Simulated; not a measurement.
## BeCd₃S₄ (Pmn2_1) at 2 levels of theory

One geometry, relaxed with PBE; plane waves with PAW potentials, scalar-relativistic. No spin polarisation. Gaps are the least over mesh and band path; pressure is positive in compression.

```
Be Cd S
1.0
     7.96454    0.00000    0.00000
     0.00000    6.90916    0.00000
     0.00000    0.00000    6.54326
Be Cd S
2 6 8
Direct
  0.00000 0.82700 0.99300
  0.50000 0.17300 0.49300
  0.74732 0.67217 0.49669
  0.25268 0.67217 0.49669
  0.00000 0.15095 0.49304
  0.24732 0.32783 0.99669
  0.75268 0.32783 0.99669
  0.50000 0.84905 0.99304
  0.00000 0.82102 0.31841
  0.00000 0.11771 0.88407
  0.22153 0.68264 0.88655
  0.77847 0.68264 0.88655
  0.50000 0.17898 0.81841
  0.50000 0.88229 0.38407
  0.27847 0.31736 0.38655
  0.72153 0.31736 0.38655
```

```csv
level,cutoff (eV),k mesh,gap (eV),pressure (GPa)
PBE,420,4×4×4,1.66,0.0
```

**Question.** What comes out on the same cell with r2SCAN?

**Answer.**
| level | cutoff (eV) | k mesh | gap (eV) | pressure (GPa) |
| --- | --- | --- | --- | --- |
| r2SCAN | 500 | 4×4×4 | 2.12 | -1.3 |

It was reached by relaxing an invented guess, and it needn't be the stable form of this composition.

Wall times with 16 atoms in the input, where recorded: PBE cell relaxation (2 runs), 87 s to 5.2 min each; PBE single point, 11 min; r2SCAN single point, 17 min. They ran on one thread of Intel Xeon Platinum 8259CL (Skylake/Cascade Lake). This isn't a like-for-like benchmark. The hosts were shared with other jobs. The program was a development build.
